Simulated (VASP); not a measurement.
# Mg2ZnO3 (P4/mmm) in VASP: relaxation of cell and atoms with PBE

Aim: the relaxation of cell and atoms of Mg2ZnO3 with PBE.

All numbers are computed with VASP 6.6.1; they aren't measurements. Logs are shortened: lines on timing, memory, paths and dates and some standing lists are left out, and cuts for length are marked.

### Step 1. Starting point

It takes space group P4/mmm (No. 123, tetragonal). Conventional cell: a = 3.734 Å, b = 3.734 Å, c = 6.704 Å, α = 90.00°, β = 90.00°, γ = 90.00°. Mg (site symmetry 4/mmm) is surrounded by 2 O at 1.52 Å. Mg (site symmetry 4/mmm) is surrounded by 4 Mg at 2.64 Å. Zn (site symmetry 4/mmm) has 2 O at 1.84 Å as nearest neighbours. O (site symmetry 4mm) has 1 Mg at 1.52 Å as nearest neighbours. O (site symmetry 4/mmm) is surrounded by 4 Zn at 2.64 Å.

The cell was built by a generator and needn't be a form met in nature.

### Step 2. Relaxation of cell and atoms, PBE

The input, INCAR:

```
SYSTEM = Mg2ZnO3
ALGO     = Fast           ! electronic algorithm
EDIFF    = 1E-4           ! SCF threshold, eV
EDIFFG   = -0.08          ! ionic threshold
ENCUT    = 520            ! plane-wave cutoff, eV
GGA      = PE             ! functional
IBRION   = 2              ! ionic algorithm
ISIF     = 3              ! what is computed and relaxed
ISMEAR   = 0              ! smearing method
KPAR     = 2            
LASPH    = .True.         ! aspherical terms in the spheres
LCHARG   = .False.        ! write CHGCAR
LREAL    = .False.        ! projectors in reciprocal space
LWAVE    = .False.        ! write WAVECAR
NELM     = 60             ! most SCF steps
NSW      = 24             ! ionic steps
PREC     = Normal         ! precision mode
SIGMA    = 0.15           ! smearing width, eV
```

The input, KPOINTS:

```
k-points
0
Gamma
  4 4 2
  0 0 0
```

The input, POSCAR:

```
Mg2ZnO3
1.0
    3.7336384700      0.0000000000      0.0000000000
    0.0000000000      3.7336384700      0.0000000000
    0.0000000000      0.0000000000      6.7038436200
Mg Zn O
2 1 3
Direct
    0.0000000000      0.0000000000      0.5000000000
    0.5000000000      0.5000000000      0.5000000000
    0.0000000000      0.0000000000      0.0000000000
    0.0000000000      0.0000000000      0.2737445800
    0.0000000000      0.0000000000      0.7262554200
    0.5000000000      0.5000000000      0.0000000000
```

Potentials or basis: VASP PAW PBE potentials, release 64 (Mg, Zn, O).

Command:

```console
$ cat potpaw_PBE.64/Mg/POTCAR potpaw_PBE.64/Zn/POTCAR potpaw_PBE.64/O/POTCAR > POTCAR
$ mpirun -np 2 vasp_std > vasp.out
```

OUTCAR:

```text
SYSTEM = Mg2ZnO3
   EDIFF = 1E-4
   EDIFFG = -0.08
   ENCUT = 520
   GGA = PE
   IBRION = 2
   ISIF = 3
   ISMEAR = 0
   LASPH = .True.
   LREAL = .False.
   NELM = 60
   NSW = 24
   PREC = Normal

 ion  position               nearest neighbor table
   1  0.000  0.000  0.500-   4 1.52   5 1.52   2 2.64   2 2.64   2 2.64   2 2.64   3 3.35   3 3.35

   2  0.500  0.500  0.500-   1 2.64   1 2.64   1 2.64   1 2.64
   3  0.000  0.000  0.000-   4 1.84   5 1.84   1 3.35   1 3.35
   4  0.000  0.000  0.274-   1 1.52   3 1.84
   5  0.000  0.000  0.726-   1 1.52   3 1.84
   6  0.500  0.500  0.000-

  LATTYP: Found a simple tetragonal cell.
 ALAT       =     3.7336384700
 C/A-ratio  =     1.7955256445

  Lattice vectors:

 A1 = (   3.7336384700,   0.0000000000,   0.0000000000)
 A2 = (   0.0000000000,   3.7336384700,   0.0000000000)
 A3 = (   0.0000000000,   0.0000000000,   6.7038436200)

Analysis of symmetry for initial positions (statically):
=====================================================================
 Subroutine PRICEL returns:
 Original cell was already a primitive cell.

 Routine SETGRP: Setting up the symmetry group for a
 simple tetragonal supercell.

 Subroutine GETGRP returns: Found 16 space group operations
 (whereof 16 operations were pure point group operations)
 out of a pool of 16 trial point group operations.

The static configuration has the point symmetry D_4h.

Analysis of symmetry for dynamics (positions and initial velocities):
=====================================================================
 Subroutine PRICEL returns:
 Original cell was already a primitive cell.

 Routine SETGRP: Setting up the symmetry group for a
 simple tetragonal supercell.

 Subroutine GETGRP returns: Found 16 space group operations
 (whereof 16 operations were pure point group operations)
 out of a pool of 16 trial point group operations.

The dynamic configuration has the point symmetry D_4h.

 Subroutine INISYM returns: Found 16 space group operations
 (whereof 16 operations are pure point group operations),
 and found     1 'primitive' translations

----------------------------------------------------------------------------------------

                                     Primitive cell

  volume of cell :      93.4520

  direct lattice vectors                    reciprocal lattice vectors
     3.733638470  0.000000000  0.000000000     0.267835252  0.000000000  0.000000000
     0.000000000  3.733638470  0.000000000     0.000000000  0.267835252  0.000000000
     0.000000000  0.000000000  6.703843620     0.000000000  0.000000000  0.149168157

  length of vectors
     3.733638470  3.733638470  6.703843620     0.267835252  0.267835252  0.149168157

  position of ions in fractional coordinates (direct lattice)
     0.000000000  0.000000000  0.500000000
     0.500000000  0.500000000  0.500000000
     0.000000000  0.000000000  0.000000000
     0.000000000  0.000000000  0.273744580
     0.000000000  0.000000000  0.726255420
     0.500000000  0.500000000  0.000000000

  ion indices of the primitive-cell ions
   primitive index   ion index
                 1           1
                 2           2
                 3           3
                 4           4
                 5           5
                 6           6

----------------------------------------------------------------------------------------

 KPOINTS: k-points

Automatic generation of k-mesh.
 Grid dimensions read from file:
 generate k-points for:    4    4    2

 Generating k-lattice:

  Cartesian coordinates                     Fractional coordinates (reciprocal lattice)
     0.066958813  0.000000000  0.000000000     0.250000000  0.000000000  0.000000000
     0.000000000  0.066958813  0.000000000     0.000000000  0.250000000  0.000000000
     0.000000000  0.000000000  0.074584079     0.000000000  0.000000000  0.500000000

  Length of vectors
     0.066958813  0.066958813  0.074584079

  Shift w.r.t. Gamma in fractional coordinates (k-lattice)
     0.000000000  0.000000000  0.000000000

 Subroutine IBZKPT returns following result:
 ===========================================

 Found     12 irreducible k-points:

 Following reciprocal coordinates:
            Coordinates               Weight
  0.000000  0.000000  0.000000      1.000000
  0.250000  0.000000  0.000000      4.000000
  0.500000  0.000000  0.000000      2.000000
  0.250000  0.250000  0.000000      4.000000
  0.500000  0.250000  0.000000      4.000000
  0.500000  0.500000  0.000000      1.000000
  0.000000  0.000000  0.500000      1.000000
  0.250000  0.000000  0.500000      4.000000
  0.500000  0.000000  0.500000      2.000000
  0.250000  0.250000  0.500000      4.000000
  0.500000  0.250000  0.500000      4.000000
  0.500000  0.500000  0.500000      1.000000
   k-points           NKPTS =     12   k-points in BZ     NKDIM =     12   number of bands    NBANDS=     21
   number of dos      NEDOS =    301   number of ions     NIONS =      6
   total plane-waves  NPLWV =  23040
   dimension x,y,z NGX =    24 NGY =   24 NGZ =   40
   dimension x,y,z NGXF=    48 NGYF=   48 NGZF=   80
   ions per type =               2   1   3
   NGX,Y,Z   is equivalent  to a cutoff of  10.69, 10.69,  9.92 a.u.
   NGXF,Y,Z  is equivalent  to a cutoff of  21.37, 21.37, 19.84 a.u.
 SYSTEM =  Mg2ZnO3
   PREC   = normal    normal or accurate (medium, high low for compatibility)
   ISTART =      0    job   : 0-new  1-cont  2-samecut
   ICHARG =      2    charge: 1-file 2-atom 10-const
   ISPIN  =      1    spin polarized calculation?
   LNONCOLLINEAR =      F non collinear calculations
   LSORBIT =      F    spin-orbit coupling
   LASPH  =      T    aspherical Exc in radial PAW
   ENCUT  =  520.0 eV  38.22 Ry    6.18 a.u.   6.94  6.94 12.46*2*pi/ulx,y,z
   NELM   =     60;   NELMIN=  2; NELMDL= -5     # of ELM steps
   EDIFF  = 0.1E-03   stopping-criterion for ELM
   LREAL  =      F    real-space projection
   EDIFFG = -.8E-01   stopping-criterion for IOM
   NSW    =     24    number of steps for IOM
   IBRION =      2    ionic relax: 0-MD 1-quasi-New 2-CG
   NFREE  =      1    steps in history (QN), initial steepest desc. (CG)
   ISIF   =      3    stress and relaxation
   ISYM   =      2    0-nonsym 1-usesym 2-fastsym
   POTIM  = 0.5000    time-step for ionic-motion
   TEBEG  =    0.0;   TEEND  =   0.0 temperature during run
   PSTRESS=    0.0 pullay stress
   NELECT =      34.0000    total number of electrons
   NUPDOWN=      -1.0000    fix difference up-down
   EMIN   =  10.00;   EMAX   =-10.00  energy-range for DOS
   EFERMI =   0.00;   METHOD = LEGACY
   ISMEAR =     0;   SIGMA  =   0.15  broadening in eV -4-tet -1-fermi 0-gaus
   EFERMI_NEDOS =   21; number of points for ismear=-14 and -15
   IALGO  =     68    algorithm
   IMIX   =      4    mixing-type and parameters
     AMIX     =   0.40;   BMIX     =  1.00
     AMIX_MAG =   1.60;   BMIX_MAG =  1.00
  volume/ion in A,a.u.               =      15.58       105.11
  Fermi-wavevector in a.u.,A,eV,Ry     =   1.168705  2.208533 18.583817  1.365872
  Thomas-Fermi vector in A             =   2.305188
   LORBIT       =      0    0 simple, 1 ext, 2 COOP (PROOUT), +10 PAW based schemes
   GGA     = PE    functional components
   LHFCALC =     F    Hartree Fock is set to
   AEXX    =    0.0000 exact exchange contribution
   IVDW    =     0    specifies the selected vdW correction
   LEPSILON=     F    determine dielectric tensor
   LRPA    =     F    only Hartree local field effects (RPA)
 conjugate gradient relaxation of ions
 non-spin polarized calculation
 RMM-DIIS sequential band-by-band and
 Gauss-broadening in eV      SIGMA  =   0.15
  energy-cutoff  :      520.00
  volume of cell :       93.45
 maximum number of plane-waves:      2540
   NGX = 13   NGY = 13   NGZ = 25

--------------------------------------- Ionic step        1  -------------------------------------------

 number of electron      34.0000061 magnetization

 Free energy of the ion-electron system (eV)
  ---------------------------------------------------
  ext. energy  EPLUGINS =         0.00000000
  ---------------------------------------------------
  free energy    TOTEN  =       -17.81602367 eV

  energy without entropy =      -17.72714110  energy(sigma->0) =      -17.77158239

------------------------ aborting loop because EDIFF is reached ----------------------------------------

  FORCE on cell =-STRESS in cart. coord.  units (eV):
  Direction    XX          YY          ZZ          XY          YZ          ZX
  --------------------------------------------------------------------------------------
  -------------------------------------------------------------------------------------
  Total        1.3190841      1.3190841     33.1470098      0.0000000      0.0000000     -0.0000000
  in kB       22.6148998     22.6148998    568.2854528      0.0000000      0.0000000     -0.0000000
  external PRESSURE =     204.5050841 kB  Pullay stress =       0.0000000 kB
[... 101 lines left out ...]
  FREE ENERGIE OF THE ION-ELECTRON SYSTEM (eV)
  ---------------------------------------------------
  free  energy   TOTEN  =       -16.8592807684 eV

  energy  without entropy=      -16.7090024945  energy(sigma->0) =      -16.78414163

 E-fermi :   0.1543     XC(G=0):  -8.8601

 val. band max:        0.1467029424   @ k =   0.5000   0.0000   0.5000
 cond. band min:       0.2007688905   @ k =   0.2500   0.2500   0.0000
 fundamental gap:      0.0540659480
 Fermi energy:         0.1543093836

 k-point     1 :       0.0000    0.0000    0.0000
  band No.  band energies     occupation
      1     -17.2730      2.00000
      2     -16.7486      2.00000
      3     -14.9101      2.00000
      4      -6.8636      2.00000
      5      -5.2947      2.00000
      6      -5.2947      2.00000
[... 262 lines left out ...]
      5      -5.4033      2.00000
      6      -5.4033      2.00000
[... 13 lines left out ...]
     20       1.9416      0.00000
     21       5.1718      0.00000

[... ionic steps 4 to 12 ...]

--------------------------------------- Ionic step       13  -------------------------------------------

 number of electron      33.9999923 magnetization

------------------------ aborting loop because EDIFF is reached ----------------------------------------

  FORCE on cell =-STRESS in cart. coord.  units (eV):
  Direction    XX          YY          ZZ          XY          YZ          ZX
  --------------------------------------------------------------------------------------
  -------------------------------------------------------------------------------------
  Total        0.3248669      0.3248669      0.1963859      0.0000000      0.0000000      0.0000000
  in kB        4.9389742      4.9389742      2.9856688      0.0000000      0.0000000      0.0000000
  external PRESSURE =       4.2878724 kB  Pullay stress =       0.0000000 kB
[... 65 lines left out ...]
  energy  without entropy=      -19.9306835743  energy(sigma->0) =      -19.99246763

--------------------------------------- Ionic step       15  -------------------------------------------

 number of electron      33.9999841 magnetization

 Free energy of the ion-electron system (eV)
  ---------------------------------------------------
  ext. energy  EPLUGINS =         0.00000000
  ---------------------------------------------------
  free energy    TOTEN  =       -20.05775788 eV

  energy without entropy =      -19.93105428  energy(sigma->0) =      -19.99440608

 E-fermi :  -0.3670     XC(G=0):  -8.4432

 val. band max:       -0.3696182053   @ k =   0.2500   0.2500   0.0000
 cond. band min:      -0.3451620046   @ k =   0.5000   0.0000   0.0000
 fundamental gap:      0.0244562007
 Fermi energy:        -0.3669856722

 k-point     1 :       0.0000    0.0000    0.0000
  band No.  band energies     occupation
      1     -17.4554      2.00000
      2     -17.0248      2.00000
      3     -15.3140      2.00000
      4      -6.9507      2.00000
      5      -5.6107      2.00000
      6      -5.6107      2.00000
[... 310 lines left out ...]
  FREE ENERGIE OF THE ION-ELECTRON SYSTEM (eV)
  ---------------------------------------------------
  free  energy   TOTEN  =       -20.0577578763 eV

  energy  without entropy=      -19.9310542830  energy(sigma->0) =      -19.99440608

 reached required accuracy - stopping structural energy minimisation
```

Wall time 81 s (2 MPI ranks of Intel Xeon Platinum 8488C (Sapphire Rapids), shared host); peak memory 0.16 GiB.

Results:

| Quantity | Value |
| --- | --- |
| Free energy | -20.0578 eV |
| Relaxed volume | 18.09 Å³/atom |
| Relaxed cell | a = 3.897 Å, b = 3.897 Å, c = 7.146 Å, α = 90.00°, β = 90.00°, γ = 90.00° |
| Space group after relaxing (to 0.05 Å) | P4/mmm (No. 123) |
| Energy gained by relaxing | 373.6 meV/atom |
| Ionic steps | 15 |
| Pressure after relaxing | -0.4 GPa |
| Largest force after relaxing | 0.014 eV/Å |
| Band gap on the k mesh | none (metal or under the smearing width) |

Forces on the atoms (eV/Å):
```
Mg   0.000  0.000  0.000
Mg   0.000  0.000  0.000
Zn   0.000  0.000  0.000
O    0.000  0.000  0.014
O    0.000  0.000 -0.014
O    0.000  0.000  0.000
```

Step by step:
```tsv
step	energy change (eV)	largest force (eV/Å)	pressure (GPa)	volume (Å³)
1	0.0000	11.1751	20.45	93.45
2	2.7350	5.6117	0.25	120.88
3	0.9567	4.9885	-1.37	114.36
4	-0.2833	4.8199	-1.80	109.16
5	-1.8787	3.1006	1.35	101.26
6	-2.0654	0.4239	6.07	97.34
7	-2.0875	1.4851	4.02	98.53
8	-2.0899	1.2748	4.85	98.27
9	-2.1884	0.0202	-1.01	104.72
10	-2.2064	0.2620	0.42	102.75
11	-2.2211	0.2690	0.94	103.57
12	-2.2212	0.3232	0.96	103.65
13	-2.2336	0.2041	0.43	105.39
14	-2.2382	0.1348	0.21	106.42
15	-2.2417	0.0139	-0.37	108.51
```

Final structure:
```cif
data_structure
_symmetry_space_group_name_H-M 'P 1'
_symmetry_Int_Tables_number 1
_cell_length_a 3.8967
_cell_length_b 3.8967
_cell_length_c 7.1463
_cell_angle_alpha 90.000
_cell_angle_beta 90.000
_cell_angle_gamma 90.000
_cell_volume 108.51
loop_
_atom_site_label
_atom_site_type_symbol
_atom_site_fract_x
_atom_site_fract_y
_atom_site_fract_z
_atom_site_occupancy
Mg1 Mg 0.00000 0.00000 0.50000 1
Mg2 Mg 0.50000 0.50000 0.50000 1
Zn1 Zn 0.00000 0.00000 0.00000 1
O1 O 0.00000 0.00000 0.25306 1
O2 O 0.00000 0.00000 0.74694 1
O3 O 0.50000 0.50000 0.00000 1
```

Caveat: the k mesh is coarse (spacing up to 0.47 Å⁻¹), so the values aren't converged; the volume moved by over 15 % at a fixed basis, so the end points are rough; the relaxation stopped at a loose force limit of 0.08 eV/Å, so its end isn't a converged minimum.
